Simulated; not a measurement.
# PbI2: the cell at several levels of theory, part 2 of 2

Plane waves.

## (3) Relaxing with r2SCAN+rVV10

The cell of step 2 is the starting point.

Input file input.yaml:

```yaml
crystal:
  lattice:
    - [4.5590703196, 0.0, 0.0]
    - [-2.2795351598, 3.9482707144, 0.0]
    - [0.0, 0.0, 6.9697314276]
  atoms:
    - { symbol: Pb, position: [0.0, 0.0, 0.0] }
    - { symbol: I, position: [0.6666666667, 0.3333333333, 0.7289692612] }
    - { symbol: I, position: [0.3333333333, 0.6666666667, 0.2710307388] }
kpoints:
  mp_grid: { grid: [6, 6, 4] }
hamiltonian:
  xc: r2scan
  dispersion: rvv10
scf:
  occupations: { method: fermi_dirac, width: 0.02 }
relax:
  f_tol: 0.005
  cell: {}
```

Run with:

```console
$ dft run input.yaml --threads 2 --pin off --max-ram 29491MiB --backend cpu --events-out ev --progress --plain --runs-dir out
```

Output:

```text
Engine: dft, x86_64-unknown-linux-gnu
Pseudopotentials: kind: paw
Pseudopotential: Pb, paw, valence charge 14, recommended cutoff 500 eV (meta_gga), Pb.paw
Pseudopotential: I, paw, valence charge 17, recommended cutoff 500 eV (meta_gga), I.paw
Functional definition: r2SCAN+rVV10
  parameter k0 = 0.174
  parameter k1 = 0.065
  parameter a1 = 4.9479
  exchange = r2scan_x(k0 = k0, k1 = k1, a1 = a1)
  correlation = r2scan_c + rvv10(11.95, 0.0093)
Crystal: 3 atoms, lattice volume = 125.458 Å³
Basis set: ecut = 500 eV, 3175 PW (Γ), exchange–correlation on 160×160×240 points (64 copies of the dense FFT grid, shifted against one another)
Bands: 29, of which v1, the nominal top of the filled ones, is band 24 counted from 1 (23 counted from 0)
Symmetry: 12 space group operations
Space group: P-3m1 (ITA 164), of the structure as read, at distance tolerance 5.0e-5 Å
k-points: 24 of 144
Non-local potential: Pb, projectors of the file, l = 0: 2, l = 1: 2, l = 2: 2, l = 3: 2
Non-local potential: I, projectors of the file, l = 0: 2, l = 1: 2, l = 2: 2, l = 3: 2
PAW form: soft (Blöchl's): semilocal exchange-correlation on the pseudo side does not see the compensation charge
rVV10 density: all electrons in the spheres
PAW frozen core: Pb, regenerated for the run's functional (the file was generated under x = pbe(κ = 0.804, μ = 0.2195149727645171), c = pbe(β = 0.06672455060314922))
PAW frozen core: I, regenerated for the run's functional (the file was generated under x = pbe(κ = 0.804, μ = 0.2195149727645171), c = pbe(β = 0.06672455060314922))
PAW one-centre angular grid: Pb, 590 points (default); XC on 160 Gauss nodes
PAW one-centre angular grid: I, 590 points (default); XC on 160 Gauss nodes
Initial density: superposition of atomic densities (neutral atoms: chi_scale 0, normalization atom), corrected by the library's trained network
Initial wavefunctions: pseudopotential atomic-orbital guess
Functional: x = r2scan, c = r2scan + rvv10(b = 11.95, C = 0.0093); τ floored in thin density (d = 2e-4 eV/Å³)
SCF iter   1: F=—  HF=-26971.650566 eV  |F-HF|=—  |Δ(HF+E_count)|=         —  Δρ=3.67e-3  dr2=1.65e-2  dr2_τ=2.46e-3  ethr=1.77e-3  ⟨swp⟩=8.8  Hψ=3643  notcnv=0
preconditioner: auto → Resta (q_TF=auto, 2.325 Å⁻¹)  ε∞=2.6  [insulator: Δε(μ)=2.507 eV  Ē_g=14.052 eV  σ=0.020 eV  W_gap=1.00  n_scr=22 (ndim 8)  ℏωp=17.5 eV  f_vac=0.111  D(μ)=0.00/eV (n_scr^D=0)  ε∞_Penn≈2.6]
SCF iter   2: F=—  HF=-26971.654911 eV  |F-HF|=—  |Δ(HF+E_count)|=   4.34e-3  Δρ=1.57e-3  dr2=3.41e-3  dr2_τ=9.76e-5  ethr=3.44e-5  ⟨swp⟩=3.0  Hψ=1389  notcnv=0  defer=24
SCF iter   3: F=—  HF=-26971.654886 eV  |F-HF|=—  |Δ(HF+E_count)|=   2.43e-5  Δρ=3.49e-4  dr2=1.70e-4  dr2_τ=1.23e-5  ethr=7.10e-6  ⟨swp⟩=2.1  Hψ=1346  notcnv=0
automatic band count: iteration 3 solves 28 bands in place of 29: the levels show a gap, and the empty bands left out lie too high to hold charge; the band table lists the bands solved (type scf.n_extra_bands for more)
SCF iter   4: F=—  HF=-26971.654925 eV  |F-HF|=—  |Δ(HF+E_count)|=   3.87e-5  Δρ=1.38e-4  dr2=2.93e-5  dr2_τ=6.96e-7  ethr=3.55e-7  ⟨swp⟩=3.2  Hψ=1396  notcnv=0
SCF iter   5: F=—  HF=-26971.654932 eV  |F-HF|=—  |Δ(HF+E_count)|=   7.32e-6  Δρ=3.96e-5  dr2=2.49e-6  dr2_τ=9.74e-8  ethr=6.11e-8  ⟨swp⟩=3.0  Hψ=1248  notcnv=0
SCF iter   6: F=—  HF=-26971.654933 eV  |F-HF|=—  |Δ(HF+E_count)|=   9.23e-7  Δρ=1.17e-5  dr2=1.71e-7  dr2_τ=8.03e-9  ethr=5.20e-9  ⟨swp⟩=2.6  Hψ=1219  notcnv=0
SCF iter   7: F=-26971.654933 eV  HF=-26971.654933 eV  |F-HF|=6.77e-9  |Δ(HF+E_count)|=   1.39e-7  Δρ=3.04e-6  dr2=1.31e-8  dr2_τ=4.82e-10  ethr=2.08e-10  ⟨swp⟩=5.0  Hψ=2403  notcnv=0
SCF 1 converged in 7 iterations: F = -26971.654933 eV  dr2 = 1.31e-8
relax step   1: F+E_penalty+E_count = -26971.65493334 eV  Δ(F+E_penalty+E_count) = +0.000e0 eV  max|allowed force component| = 6.164e-2 eV/Å  Δτ_max = 0.0000 Å  P = +0.004 GPa  Ω = 125.458 Å³  (7 SCF iters, dr2 threshold 1.00e-7 eV, accepted)
Crystal: 3 atoms, lattice volume = 126.427 Å³
Basis set: ecut = 500 eV, 3247 PW (Γ), exchange–correlation on 160×160×240 points (64 copies of the dense FFT grid, shifted against one another)
rVV10 density: all electrons in the spheres
Initial density: handed on by an earlier stage of this run
Initial wavefunctions: those handed on with the density
iter 1 solved again at ethr=1.15e-6 eV; its pass at ethr=3.10e-3 eV (dr2=5.50e-4 eV) is discarded
SCF iter   1: F=—  HF=-26971.648789 eV  |F-HF|=—  |Δ(HF+E_count)|=         —  Δρ=6.78e-4  dr2=4.51e-4  dr2_τ=1.01e-2  ethr=1.15e-6  ⟨swp⟩=3.0  Hψ=4079  notcnv=0
automatic band count: iteration 1 solves 28 bands in place of 29: the levels show a gap, and the empty bands left out lie too high to hold charge; the band table lists the bands solved (type scf.n_extra_bands for more)
preconditioner: auto → Resta (q_TF=auto, 2.322 Å⁻¹)  ε∞=2.7  [insulator: Δε(μ)=2.565 eV  Ē_g=13.431 eV  σ=0.020 eV  W_gap=1.00  n_scr=22 (ndim 8)  ℏωp=17.5 eV  f_vac=0.116  D(μ)=0.00/eV (n_scr^D=0)  ε∞_Penn≈2.7]
SCF iter   2: F=—  HF=-26971.656348 eV  |F-HF|=—  |Δ(HF+E_count)|=   7.56e-3  Δρ=3.98e-4  dr2=1.34e-4  dr2_τ=5.06e-6  ethr=9.39e-7  ⟨swp⟩=2.8  Hψ=1407  notcnv=0
SCF iter   3: F=—  HF=-26971.656421 eV  |F-HF|=—  |Δ(HF+E_count)|=   7.25e-5  Δρ=1.92e-4  dr2=2.50e-5  dr2_τ=1.35e-6  ethr=2.78e-7  ⟨swp⟩=2.0  Hψ=728  notcnv=0
SCF iter   4: F=—  HF=-26971.656441 eV  |F-HF|=—  |Δ(HF+E_count)|=   2.05e-5  Δρ=2.34e-5  dr2=1.06e-6  dr2_τ=1.47e-8  ethr=5.20e-8  ⟨swp⟩=2.6  Hψ=1057  notcnv=0
SCF iter   5: F=-26971.656441 eV  HF=-26971.656441 eV  |F-HF|=2.65e-8  |Δ(HF+E_count)|=   3.53e-7  Δρ=1.08e-5  dr2=2.29e-7  dr2_τ=2.45e-9  ethr=4.95e-10  ⟨swp⟩=5.4  Hψ=2680  notcnv=0
SCF 2 converged in 5 iterations: F = -26971.656441 eV  dr2 = 2.29e-7
relax step   2: F+E_penalty+E_count = -26971.65644139 eV  Δ(F+E_penalty+E_count) = -1.508e-3 eV  max|allowed force component| = 1.470e-2 eV/Å  Δτ_max = 0.0260 Å  P = +0.096 GPa  Ω = 126.427 Å³  energy of the carried Pulay correction = -1.075e-4 eV  (5 SCF iters, dr2 threshold 2.37e-7 eV, accepted)
Crystal: 3 atoms, lattice volume = 126.737 Å³
rVV10 density: all electrons in the spheres
iter 1 solved again at ethr=1.10e-7 eV; its pass at ethr=3.10e-3 eV (dr2=5.30e-5 eV) is discarded
SCF iter   1: F=—  HF=-26971.656400 eV  |F-HF|=—  |Δ(HF+E_count)|=         —  Δρ=8.02e-5  dr2=3.13e-5  dr2_τ=1.04e-4  ethr=1.10e-7  ⟨swp⟩=3.2  Hψ=4006  notcnv=0
automatic band count: iteration 1 solves 28 bands in place of 29: the levels show a gap, and the empty bands left out lie too high to hold charge; the band table lists the bands solved (type scf.n_extra_bands for more)
preconditioner: auto → Resta (q_TF=auto, 2.321 Å⁻¹)  ε∞=2.7  [insulator: Δε(μ)=2.570 eV  Ē_g=13.429 eV  σ=0.020 eV  W_gap=1.00  n_scr=22 (ndim 8)  ℏωp=17.5 eV  f_vac=0.116  D(μ)=0.00/eV (n_scr^D=0)  ε∞_Penn≈2.7]
SCF iter   2: F=—  HF=-26971.656629 eV  |F-HF|=—  |Δ(HF+E_count)|=   2.29e-4  Δρ=3.93e-5  dr2=2.66e-6  dr2_τ=1.86e-7  ethr=6.51e-8  ⟨swp⟩=2.3  Hψ=1035  notcnv=0
SCF iter   3: F=—  HF=-26971.656630 eV  |F-HF|=—  |Δ(HF+E_count)|=   9.91e-7  Δρ=2.47e-5  dr2=9.30e-7  dr2_τ=2.29e-8  ethr=5.55e-9  ⟨swp⟩=2.0  Hψ=720  notcnv=0
SCF iter   4: F=-26971.656630 eV  HF=-26971.656630 eV  |F-HF|=9.58e-9  |Δ(HF+E_count)|=   3.86e-7  Δρ=4.72e-6  dr2=4.75e-8  dr2_τ=1.78e-9  ethr=1.50e-10  ⟨swp⟩=4.1  Hψ=3167  notcnv=0
SCF 3 converged in 4 iterations: F = -26971.656630 eV  dr2 = 4.75e-8
relax step   3: F+E_penalty+E_count = -26971.65663045 eV  Δ(F+E_penalty+E_count) = -1.891e-4 eV  max|allowed force component| = 5.860e-3 eV/Å  Δτ_max = 0.0012 Å  P = +0.038 GPa  Ω = 126.737 Å³  energy of the carried Pulay correction = -1.418e-4 eV  (4 SCF iters, dr2 threshold 7.22e-8 eV, accepted)
Crystal: 3 atoms, lattice volume = 127.103 Å³
Basis set: ecut = 500 eV, 3235 PW (Γ), exchange–correlation on 160×160×240 points (64 copies of the dense FFT grid, shifted against one another)
rVV10 density: all electrons in the spheres
iter 1 solved again at ethr=1.48e-7 eV; its pass at ethr=3.10e-3 eV (dr2=7.10e-5 eV) is discarded
SCF iter   1: F=—  HF=-26971.656237 eV  |F-HF|=—  |Δ(HF+E_count)|=         —  Δρ=1.06e-4  dr2=3.43e-5  dr2_τ=2.39e-4  ethr=1.48e-7  ⟨swp⟩=3.4  Hψ=4311  notcnv=0
automatic band count: iteration 1 solves 28 bands in place of 29: the levels show a gap, and the empty bands left out lie too high to hold charge; the band table lists the bands solved (type scf.n_extra_bands for more)
preconditioner: auto → Resta (q_TF=auto, 2.320 Å⁻¹)  ε∞=2.7  [insulator: Δε(μ)=2.583 eV  Ē_g=13.424 eV  σ=0.020 eV  W_gap=1.00  n_scr=22 (ndim 8)  ℏωp=17.4 eV  f_vac=0.118  D(μ)=0.00/eV (n_scr^D=0)  ε∞_Penn≈2.7]
SCF iter   2: F=—  HF=-26971.656714 eV  |F-HF|=—  |Δ(HF+E_count)|=   4.76e-4  Δρ=6.27e-5  dr2=6.36e-6  dr2_τ=2.77e-7  ethr=7.15e-8  ⟨swp⟩=3.4  Hψ=1486  notcnv=0
SCF iter   3: F=—  HF=-26971.656718 eV  |F-HF|=—  |Δ(HF+E_count)|=   4.45e-6  Δρ=3.93e-5  dr2=2.27e-6  dr2_τ=5.99e-8  ethr=1.32e-8  ⟨swp⟩=2.0  Hψ=715  notcnv=0
SCF iter   4: F=—  HF=-26971.656719 eV  |F-HF|=—  |Δ(HF+E_count)|=   1.10e-6  Δρ=8.18e-6  dr2=1.54e-7  dr2_τ=4.34e-9  ethr=4.73e-9  ⟨swp⟩=2.0  Hψ=932  notcnv=0
SCF iter   5: F=—  HF=-26971.656720 eV  |F-HF|=—  |Δ(HF+E_count)|=   6.80e-8  Δρ=3.25e-6  dr2=2.39e-8  dr2_τ=3.29e-10  ethr=3.20e-10  ⟨swp⟩=2.1  Hψ=829  notcnv=0
SCF iter   6: F=-26971.656720 eV  HF=-26971.656720 eV  |F-HF|=4.69e-10  |Δ(HF+E_count)|=   6.84e-9  Δρ=8.34e-7  dr2=9.21e-10  dr2_τ=2.47e-11  ethr=4.35e-11  ⟨swp⟩=5.0  Hψ=2345  notcnv=0
SCF 4 converged in 6 iterations: F = -26971.656720 eV  dr2 = 9.21e-10
relax step   4: F+E_penalty+E_count = -26971.65671951 eV  Δ(F+E_penalty+E_count) = -8.906e-5 eV  max|allowed force component| = 1.993e-3 eV/Å  Δτ_max = 0.0022 Å  P = -0.020 GPa  Ω = 127.103 Å³  energy of the carried Pulay correction = -1.821e-4 eV  (6 SCF iters, dr2 threshold 2.09e-8 eV, accepted)
Crystal: 3 atoms, lattice volume = 127.111 Å³
rVV10 density: all electrons in the spheres
iter 1 solved again at ethr=2.32e-9 eV; its pass at ethr=3.10e-3 eV (dr2=1.11e-6 eV) is discarded
SCF iter   1: F=—  HF=-26971.656714 eV  |F-HF|=—  |Δ(HF+E_count)|=         —  Δρ=2.21e-5  dr2=6.00e-7  dr2_τ=9.60e-6  ethr=2.32e-9  ⟨swp⟩=4.0  Hψ=4237  notcnv=0
automatic band count: iteration 1 solves 28 bands in place of 29: the levels show a gap, and the empty bands left out lie too high to hold charge; the band table lists the bands solved (type scf.n_extra_bands for more)
preconditioner: auto → Resta (q_TF=auto, 2.320 Å⁻¹)  ε∞=2.7  [insulator: Δε(μ)=2.580 eV  Ē_g=13.426 eV  σ=0.020 eV  W_gap=1.00  n_scr=22 (ndim 8)  ℏωp=17.4 eV  f_vac=0.117  D(μ)=0.00/eV (n_scr^D=0)  ε∞_Penn≈2.7]
SCF iter   2: F=—  HF=-26971.656733 eV  |F-HF|=—  |Δ(HF+E_count)|=   1.85e-5  Δρ=1.30e-5  dr2=3.07e-7  dr2_τ=8.41e-9  ethr=1.25e-9  ⟨swp⟩=3.0  Hψ=1316  notcnv=0
SCF iter   3: F=—  HF=-26971.656733 eV  |F-HF|=—  |Δ(HF+E_count)|=   1.07e-7  Δρ=5.15e-6  dr2=5.47e-8  dr2_τ=1.02e-9  ethr=6.39e-10  ⟨swp⟩=2.0  Hψ=887  notcnv=0
SCF iter   4: F=—  HF=-26971.656733 eV  |F-HF|=—  |Δ(HF+E_count)|=   2.30e-8  Δρ=2.09e-6  dr2=1.16e-8  dr2_τ=1.15e-10  ethr=1.14e-10  ⟨swp⟩=2.0  Hψ=806  notcnv=0
SCF iter   5: F=—  HF=-26971.656733 eV  |F-HF|=—  |Δ(HF+E_count)|=   1.30e-9  Δρ=4.15e-7  dr2=3.33e-10  dr2_τ=8.47e-12  ethr=2.42e-11  ⟨swp⟩=2.0  Hψ=887  notcnv=0
SCF iter   6: F=-26971.656733 eV  HF=-26971.656733 eV  |F-HF|=1.82e-11  |Δ(HF+E_count)|=  9.09e-11  Δρ=8.83e-8  dr2=1.68e-11  dr2_τ=4.44e-13  ethr=1.00e-12  ⟨swp⟩=5.8  Hψ=3691  notcnv=0
SCF 5 converged in 6 iterations: F = -26971.656733 eV  dr2 = 1.68e-11
relax step   5: F+E_penalty+E_count = -26971.65673275 eV  Δ(F+E_penalty+E_count) = -1.323e-5 eV  max|allowed force component| = 1.785e-3 eV/Å  Δτ_max = 0.0004 Å  P = -0.018 GPa  Ω = 127.111 Å³  energy of the carried Pulay correction = -1.830e-4 eV  (6 SCF iters, accepted)
rVV10 density: all electrons in the spheres
Initial wavefunctions: pseudopotential atomic-orbital guess (no wavefunctions were taken with the density)
iter 1 solved again at ethr=6.78e-7 eV; its pass at ethr=3.10e-3 eV (dr2=3.26e-4 eV) is discarded
SCF iter   1: F=—  HF=-26971.656888 eV  |F-HF|=—  |Δ(HF+E_count)|=         —  Δρ=3.86e-5  dr2=5.67e-8  dr2_τ=1.14e-7  ethr=6.78e-7  ⟨swp⟩=3.4  Hψ=5458  notcnv=0
eigensolver tolerance schedule: the retry pair's looser diagonalisation over-reported the residual by 5743.07 of it (diagonalisation noise at an unbounded share of the residual, at the tolerance the schedule requests for it); recorded, not acted on — ethr = c·dr2/N_el stays at c = 1.0e-1
preconditioner: auto → Resta (q_TF=auto, 2.320 Å⁻¹)  ε∞=2.5  [insulator: Δε(μ)=2.579 eV  Ē_g=14.039 eV  σ=0.020 eV  W_gap=1.00  n_scr=22 (ndim 8)  ℏωp=17.4 eV  f_vac=0.117  D(μ)=0.00/eV (n_scr^D=0)  ε∞_Penn≈2.5]
SCF iter   2: F=—  HF=-26971.656926 eV  |F-HF|=—  |Δ(HF+E_count)|=   3.81e-5  Δρ=1.93e-5  dr2=1.38e-8  dr2_τ=2.24e-7  ethr=1.18e-10  ⟨swp⟩=3.9  Hψ=1877  notcnv=0
SCF iter   3: F=—  HF=-26971.656928 eV  |F-HF|=—  |Δ(HF+E_count)|=   2.30e-6  Δρ=3.97e-6  dr2=9.00e-10  dr2_τ=8.99e-9  ethr=2.88e-11  ⟨swp⟩=3.0  Hψ=1364  notcnv=0
SCF iter   4: F=—  HF=-26971.656928 eV  |F-HF|=—  |Δ(HF+E_count)|=   9.76e-8  Δρ=3.02e-7  dr2=7.49e-11  dr2_τ=1.40e-11  ethr=1.88e-12  ⟨swp⟩=2.4  Hψ=1195  notcnv=0
SCF iter   5: F=-26971.656928 eV  HF=-26971.656928 eV  |F-HF|=3.64e-12  |Δ(HF+E_count)|=  4.37e-11  Δρ=1.03e-7  dr2=7.77e-12  dr2_τ=2.10e-12  ethr=1.00e-12  ⟨swp⟩=7.2  Hψ=3387  notcnv=0
SCF 6 converged in 5 iterations: F = -26971.656928 eV  dr2 = 7.77e-12
relax step   6: F+E_penalty+E_count = -26971.65692832 eV  Δ(F+E_penalty+E_count) = -1.956e-4 eV  max|allowed force component| = 1.795e-3 eV/Å  Δτ_max = 0.0000 Å  P = -0.017 GPa  Ω = 127.111 Å³  stress off target by 2.25e-2 GPa  SCF on the basis re-selected at this cell (its energy is not comparable with the rows above)  (5 SCF iters)
basis re-selected at this cell: Δ(F+E_penalty+E_count) = -1.956e-4 eV, ΔP = +0.001 GPa vs the last step (what re-selecting the basis moved, of the pressure what is left beyond the Pulay correction that the steps carried, after the strain that the cell walked since its last selection, with what the two solves' SCF thresholds leave and, on support functions, any second-order correction that the steps lacked; it is no measure of the basis error at this ecutwfc). This SCF's stress stands 2.25e-2 GPa from its target on what of the cell is left free (relax.cell.stress_tol is 5.00e-2 GPa) and its largest allowed force component is 1.79e-3 eV/Å (relax.f_tol is 5.00e-3 eV/Å): within both
SCF converged after 5 iterations
Free energy (F): -26971.656928 eV
Harris-Foulkes:  -26971.656928 eV  (|F-HF|=3.64e-12)
Internal energy: -26971.656928 eV  (E = F + TS)
E sigma→0 (E₀):  -26971.656928 eV
Fermi energy:    6.027946 eV
--- Per-component energies (eV) ---
  E_band       = -917.804693
  E_kinetic    = 662.191175
  E_local      = -5511.391313  (includes V_loc(G=0)·N_el)
  E_nonlocal   = 168.930559
  E_hartree    = 2675.269555
  E_xc         = -442.554476
  E_vxc        = -422.968057  (∫ρ·V_xc dr)
  E_paw        = -20107.342571  (= ΣΔE_a)
  E_vpaw       = -1191.986839  (= ΣTr[D̂ρ^β])
  E_aug_tail   = -0.000085  (compensation charges beyond the density's cutoff)
  E_vtau       = 26.880645  (kinetic-family band-sum trace: ∫τ·v_τ [+ j·A + Jᵃ·Aᵃ] dr)
  E_ewald      = -4417.871382
  E_core_change = 1.111608  (= ΣΔE_core)
  E_smearing   = -0.000000  (= −TS)
  E_closure    = 0.000000  (closes the sum)
  Σ components = -26971.656928   (vs F -26971.656928, Δ=0.00e0)
--- Forces (eV/Å), atoms counted from 1 ---
  atom   1  Pb     0.00000000    -0.00000000     0.00000000
  atom   2  I      0.00000000     0.00000000     0.00179497
  atom   3  I     -0.00000000    -0.00000000    -0.00179497
  max |Σ_I F_I| component: 2.17e-19 eV/Å
--- Stress (GPa, compression-positive) ---
       -0.022539       0.000000      -0.000000
       -0.000000      -0.022539      -0.000000
       -0.000000      -0.000000      -0.005955
  P = ⅓ Tr σ = -0.0170 GPa (-0.170 kbar)
--- Relaxed structure (5 steps of the walk, 5 accepted, 1 SCFs on fresh bases) ---
  F+E_penalty+E_count = -26971.65692832 eV   max|allowed force component| = 1.795e-3 eV/Å   (the final SCF, on the basis selected at the relaxed cell)
  cell:  # Å, volume = 127.1110 Å³
    - [4.563866777258118, -2.3385990066515254e-34, -1.637019304656068e-33]
    - [-2.281933388629059, 3.9524245685933463, 1.7676090895297023e-18]
    - [7.507836529445856e-33, 3.1202927849029454e-18, 7.04671408406437]
  atoms:
    - { symbol: Pb, position: [-2.2165039339657133e-34, 4.9541248340218063e-36, -1.6592925126759173e-19] }
    - { symbol: I, position: [0.6666666666666666, 0.3333333333333333, 0.7332470704802695] }
    - { symbol: I, position: [0.3333333333333333, 0.6666666666666666, 0.26675292951973045] }
```

Run time: 39 s. Hardware: 2 threads of AMD EPYC 7R13 (Zen 3), shared host; peak memory 1.1 GiB.

The path of the relaxation:

```csv
step,energy change (meV/atom),largest force (eV/Å),pressure (GPa),volume (Å³/atom)
1,0.0,0.0616,0.00,41.819
2,-0.5,0.0147,0.10,42.142
3,-0.6,0.0059,0.04,42.246
4,-0.6,0.0020,-0.02,42.368
5,-0.6,0.0018,-0.02,42.370
6,-0.7,0.0018,-0.02,42.370
```

Step 6 solves the same cell on a plane-wave basis chosen anew, so the energy can jump there without a move.

The table lists every geometry solved, with passes on a fresh basis, whose energies don't compare exactly with the rows above.

```
                       before   after   change
                a (Å)   4.559   4.564  +0.11 %
                c (Å)   6.970   7.047  +1.10 %
     volume (Å³/atom)  41.819  42.370  +1.32 %
shortest distance (Å)   3.240   3.237  -0.10 %
          space group   P-3m1   P-3m1     same
```

## (4) Relaxation with PBE-D4

input.yaml: that of step 3 with these lines changed.

```diff
@@ -12,4 +12,4 @@
 hamiltonian:
-  xc: r2scan
-  dispersion: rvv10
+  xc: pbe
+  dispersion: d4
 scf:
@@ -19 +19,6 @@
   cell: {}
+output:
+  write_density: true
+  write_potential: true
+  elf: true
+  volumetric_format: npy
```

Run with:

```console
$ dft run input.yaml --threads 2 --pin off --max-ram 29491MiB --backend cpu --events-out ev --progress --plain --runs-dir out
```

Output, cut to the lines that bear on the results:

```text
[...]
[... 4 set-up lines as earlier in the session ...]
[...]
Crystal: 3 atoms, lattice volume = 125.458 Å³
Basis set: ecut = 420 eV, 2453 PW (Γ), exchange–correlation on 64×64×96 points (8 copies of the dense FFT grid, shifted against one another)
Bands: 29, of which v1, the nominal top of the filled ones, is band 24 counted from 1 (23 counted from 0)
[... 2 set-up lines as earlier in the session ...]
k-points: 24 of 144
[...]
SCF iter   1: F=—  HF=-26935.203268 eV  |F-HF|=—  |Δ(HF+E_count)|=         —  Δρ=6.18e-4  dr2=3.34e-4  ethr=1.77e-3  ⟨swp⟩=8.9  Hψ=3535  notcnv=0
[...]
--- Stress (GPa, compression-positive) ---
       -0.023110      -0.000000      -0.000000
       -0.000000      -0.023110       0.000000
       -0.000000       0.000000      -0.031172
  P = ⅓ Tr σ = -0.0258 GPa (-0.258 kbar)
--- Band table (eV; the first three rows and the last of 24) ---
[...]
--- Relaxed structure (2 steps of the walk, 2 accepted, 1 SCFs on fresh bases) ---
  F+E_penalty+E_count = -26935.20187915 eV   max|allowed force component| = 1.753e-4 eV/Å   (the final SCF, on the basis selected at the relaxed cell)
  cell:  # Å, volume = 125.0332 Å³
    - [4.553784434996915, -1.9001116929043643e-34, -2.3385990066515254e-34]
    - [-2.2768922174984576, 3.943693004065495, -3.262162030666822e-19]
    - [5.362740378175611e-34, -5.758569984601217e-19, 6.962251708567478]
  atoms:
    - { symbol: Pb, position: [3.9302860462625865e-38, -5.081153675919803e-37, 0.0] }
    - { symbol: I, position: [0.6666666666666666, 0.3333333333333333, 0.7283722064766415] }
    - { symbol: I, position: [0.3333333333333333, 0.6666666666666666, 0.27162779352335836] }
```

Run time: 4.9 s. Hardware: 2 threads of AMD EPYC 7R13 (Zen 3), shared host; peak memory 0.58 GiB.

Ionic steps:

```csv
step,energy change (meV/atom),largest force (eV/Å),pressure (GPa),volume (Å³/atom)
1,0.0,0.0020,-0.07,41.819
2,-0.1,0.0002,-0.03,41.678
3,0.0,0.0002,-0.03,41.678
```

The table lists every geometry solved, with passes on a fresh basis, whose energies don't compare exactly with the rows above.

|  | before | after | change |
| --- | --- | --- | --- |
| a (Å) | 4.559 | 4.554 | -0.12 % |
| c (Å) | 6.970 | 6.962 | -0.11 % |
| volume (Å³/atom) | 41.819 | 41.678 | -0.34 % |
| shortest distance (Å) | 3.240 | 3.239 | -0.04 % |
| space group | P-3m1 | P-3m1 | same |

Density in a lattice plane of the grid's cell (edges 4.55 and 6.96 Å, at 0.333 of the third edge), which holds I.

Ten even steps from '0' (0.01 e/Å³) to '9' (16.17 e/Å³):
```
0000000000000000
0000000000000000
0000000000000000
0000000001332000
0000000004996100
0000000003895100
0000000001231000
0000000000000000
0000000000000000
0000000000000000
0000000000000000
0000000000000000
0000000000000000
0000000000000000
0000000000000000
0000000000000000
0000000000000000
0000000000000000
0000000000000000
0000000000000000
```
Columns run along the first of these edges and rows up along the second, over one cell in 16 and 20 even steps from the bottom left corner. Atoms in the plane (fractional): I at (0.67, 0.73).

ELF in the same plane.

Ten even steps from '0' (0.01) to '9' (0.77):
```
1233221246777531
2222213689889874
3111126988777897
6200158986445789
8300269874343689
8300279874333689
7300169987556899
5100037999888998
1000003699999974
0001000146776420
1244310001121000
5788753100000002
7999985300000015
8999987410000036
8999986410000036
6788765310000024
3455443100000012
2233221000000001
1223221000000001
2233321112332111
```
Columns run along the first of these edges and rows up along the second, over one cell in 16 and 20 even steps from the bottom left corner. Atoms in the plane (fractional): I at (0.67, 0.73).

Both are smooth fields of the valence electrons: close to the nuclei they are not physical.

Outside the cores ELF peaks at 0.79 beside I, off the lines to its neighbours, 1.3 Å from I.

## (5) The cells side by side

What follows sums up all 2 parts.

```
       level  a (Å)  c (Å)  volume (Å³/atom)  space group  SCF geometries
  PBE-D3(BJ)  4.559  6.970            41.819        P-3m1               7
r2SCAN+rVV10  4.564  7.047            42.370        P-3m1               6
      PBE-D4  4.554  6.962            41.678        P-3m1               3
```

In words: From the start to the first minimum the volume moved by -6.2 %. The volume runs from PBE-D4 (least) to r2SCAN+rVV10 (most), a spread of 1.7 %, or 0.6 % in length if all axes shared it alike.
